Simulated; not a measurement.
Write the native input for the program that does the following.

| Quantity | Value |
| --- | --- |
| Task | relaxation of cell and atoms |
| Functional | PBE |
| Potentials or basis | built-in PAW |
| Cutoff | 420 eV (not typed: the program's choice for these potentials) |
| k mesh | 8 × 8 × 6 |
| Occupations | fermi-dirac, width 0.05 eV |
| Spin | no spin polarisation |
| Hubbard terms | Cu d U = 4.5 eV |
| Hubbard projectors | ortho-atomic (the default) |
| Double counting | fll (the default) |

CuO:

```xyz
4
Lattice="3.4221 0.0000 0.0000 0.0000 3.4221 0.0000 0.0000 0.0000 4.2605" Properties=species:S:1:pos:R:3 pbc="T T T"
Cu    0.0000    1.7110    0.0000
Cu    1.7110    0.0000    2.1302
O     0.0000    0.0000    1.0651
O     0.0000    0.0000    3.1953
```

Measurements of this composition are mostly on another form, of space group No. 15.

One way to write it, as run:

input.yaml

```yaml
crystal:
  lattice:
    - [3.42205097, 0.0, 0.0]
    - [0.0, 3.42205097, 0.0]
    - [0.0, 0.0, 4.26046148]
  atoms:
    - { symbol: Cu, position: [0.0, 0.5, 0.0] }
    - { symbol: Cu, position: [0.5, 0.0, 0.5] }
    - { symbol: O, position: [0.0, 0.0, 0.25] }
    - { symbol: O, position: [0.0, 0.0, 0.75] }
hamiltonian:
  xc: pbe
  pseudopotentials: { kind: paw }
  hubbard: { sites: [{ species: Cu, l: d, u_eff: 4.5 }] }
kpoints:
  mp_grid: { grid: [8, 8, 6] }
scf:
  occupations: { method: fermi_dirac, width: 0.05 }
output:
  forces: true
  stress: true
  eigenvalues: true
relax:
  f_tol: 0.01
  max_steps: 40
  cell: { stress_tol: 0.05 }
```

Potentials or basis: built-in PAW.

Run with:

```sh
$ dft run input.yaml --threads 2 --pin off --max-ram 5632MiB --backend cpu --events-out ev --progress --plain --runs-dir out
```

Results of the run:

The relaxed volume is 11.37 Å³/atom. The relaxed cell is a = 2.962 Å, b = 2.962 Å, c = 5.184 Å, α = 90.00°, β = 90.00°, γ = 90.00° and the space group after relaxing (to 0.05 Å) is P4_2/mmc (No. 131). The energy gained by relaxing is 306.9 meV/atom. The ionic steps are 14 and the pressure after relaxing is 0.0 GPa. The band gap on the k mesh is none (metal or under the smearing width).

Caveat: the electronic state changed during the relaxation; the plane-wave basis is chosen anew once the cell has moved, so the energies of steps on either side of that aren't comparable; the pressure holds a Pulay correction of +0.6 GPa for the finite cutoff; the run has no spin polarisation; U without spin polarisation on a metal has little footing.

Wall time 49 s on 2 threads of Arm Neoverse V1, on a shared host, peak memory 0.42 GiB.
